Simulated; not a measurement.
## LaAs (zincblende): gap against strain (isotropic on every length)

Zincblende LaAs, relaxed with r2SCAN, then strained (isotropic on every length; changes of length per length, axes as in the cell below) with the atoms relaxed again within the symmetry that is left. It is cubic, F-43m (No. 216); conventional cell a = 6.800 Å, 39.31 Å³ an atom. Around La lie 4 As at 2.94 Å; around As lie 4 La at 2.94 Å. Values at 0 K without nuclear motion; spin polarisation is off, and the phase may be a hypothetical one.

```yaml
crystal:
  lattice:
    - [0.00000, 3.40013, 3.40013]
    - [3.40013, 0.00000, 3.40013]
    - [3.40013, 3.40013, 0.00000]
  atoms:
    - { symbol: La, position: [0.00000, 0.00000, 0.00000] }
    - { symbol: As, position: [0.25000, 0.25000, 0.25000] }
```

Gaps are the least over each mesh (PBE 6×6×6, r2SCAN 6×6×6, HSE06 4×4×4 when unstrained) and the special points, which keep their unstrained names; stress is the change from the unstrained cell, compression positive.

```csv
strain (%),"gap, PBE (eV)","gap, r2SCAN (eV)","gap, HSE06 (eV)","edges, HSE06","mean stress, r2SCAN (GPa)","energy rise, r2SCAN (meV/atom)"
-1.95,1.397,1.636,1.946,W,+2.93,19.7
0.0,1.444,1.684,2.006,W,0.00,0.0
+2.05,1.485,1.724,2.054,W,-2.41,19.5
+2.3,1.489,1.729,2.058,W,-2.66,24.4
```

Between zero and the nearest strains the slope of the HSE06 gap against strain is +0.030 eV per percent for negative and +0.023 for positive strain.

The runs are scalar-relativistic, without spin-orbit coupling.

The meshes of the hybrids are coarse, so their gaps aren't converged to the digits shown.

Time and hardware: 15 timed runs behind this (inputs of 2 atoms) took 1 to 49 s of wall time each (median 4.3 s), on 2 to 4 threads of Arm Neoverse V1 (where recorded). Of these: PBE single point (3 runs), 1 to 2.2 s each on 4 threads; PBE band structure, 3.4 s on 2 threads; PBE relaxation, 11 s on 2 threads; HSE06 single point (4 runs), 24 to 49 s each on 2 to 4 threads. Each time covers all that its run computed. Some hosts were shared, and the program was a development build.
